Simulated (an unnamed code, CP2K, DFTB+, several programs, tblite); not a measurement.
What each method gives for Al3SbP2 (ordering on zincblende)

Al3SbP2, ordered on the zincblende lattice (I-4m2) with 6 atoms a cell, relaxed with r2SCAN in the unnamed code, was computed with several methods. Space group I-4m2 (No. 119), tetragonal; conventional cell a = 4.035 Å, c = 17.113 Å, 23.22 Å³ an atom. P has 4 Al at 2.41 Å; Al has 4 P at 2.41 Å; Al has 2 P at 2.41 Å and 2 Sb at 2.60 Å; Sb has 4 Al at 2.60 Å. Simulation only: spin-unpolarised, and no claim that this is the phase found in nature.

```cif
data_structure
_symmetry_space_group_name_H-M 'I-4m2'
_symmetry_Int_Tables_number 119
_cell_length_a 4.0352
_cell_length_b 4.0352
_cell_length_c 17.1127
_cell_angle_alpha 90.000
_cell_angle_beta 90.000
_cell_angle_gamma 90.000
_cell_volume 278.65
loop_
_atom_site_label
_atom_site_type_symbol
_atom_site_symmetry_multiplicity
_atom_site_Wyckoff_symbol
_atom_site_fract_x
_atom_site_fract_y
_atom_site_fract_z
_atom_site_occupancy
P1 P 4 e 0.00000 0.00000 0.17333 1
Al1 Al 2 c 0.00000 0.50000 0.25000 1
Al2 Al 4 f 0.50000 0.00000 0.40375 1
Sb1 Sb 2 b 0.50000 0.50000 0.00000 1
```

Gaps and times are for a single point on this cell; volume and bulk modulus come from each method's own relaxation or energy curve at fixed shape, which is too stiff where a cell has free coordinates or axes. Times are rough, from shared hosts (Intel Xeon Platinum 8259CL CPU @ 2.50GHz), and each method has its own mesh and cell size. A dagger marks a closed or tiny gap in a crystal that DFT finds insulating: a failure of the method or a wrong SCF state. A double dagger marks a value from a curve with shape and coordinates held. GFN1-xTB (tblite) treats a cluster of cells at its zone centre, which samples few k points: where these miss a band edge, the gap comes out too large for that reason alone. Gaps from k meshes are read at a limited set of points (mesh, symmetry points, PBE's band edges), so each method's own least gap may be somewhat smaller. xTB and the PM methods were fitted mostly to molecules, and can miss a solid's gap by electronvolts. Minimal bases can be far off for gaps. d marks a direct gap, i an indirect one (no mark: not told apart), a dash a value that wasn't computed or didn't pass its checks.

| method | kind | gap (eV) | own volume (Å³/atom) | bulk modulus (GPa) | atoms computed | processor time |
| --- | --- | --- | --- | --- | --- | --- |
| light PBE (260 eV, its own mesh) | light plane-wave | 1.03 i | – | – | 6 | 5.6 s |
| GFN1-xTB (DFTB+) | tight binding | overlap 0.01 | – | – | 6 | – |
| PBE | semilocal | 1.05 i | 23.64 | 69‡ | 6 | 58 s |
| GFN1-xTB (tblite) | tight binding | 0.00† | – | – | 108 | – |
| r2SCAN | semilocal | 1.33 i | 23.22 | 77‡ | 6 | 110 s |
| PBE/SZV (CP2K) | small basis | 2.06 d | 24.56‡ | 70‡ | 6 | – |
| PBE/DZVP (CP2K) | small basis | 1.05 i | – | – | 6 | – |

Against r2SCAN (1.33 eV) and with closed or daggered gaps left aside, the nearest gap at the points sampled is that of PBE/DZVP (CP2K) (-0.28 eV) and the farthest that of PBE/SZV (CP2K) (+0.74 eV). r2SCAN is only a yardstick of convenience: semilocal gaps usually lie below measured ones, which GLLB-SC and hybrids aim to mend.

Volumes against r2SCAN's: PBE +1.8 %.

Runs without a result: GFN2-xTB (tblite) (single point), GLLB-SC (GPAW) (single point), PM7 (MOPAC) (single point).

No spin-orbit coupling is included; it can move band edges with weight on the heavy atoms by tenths of an eV.
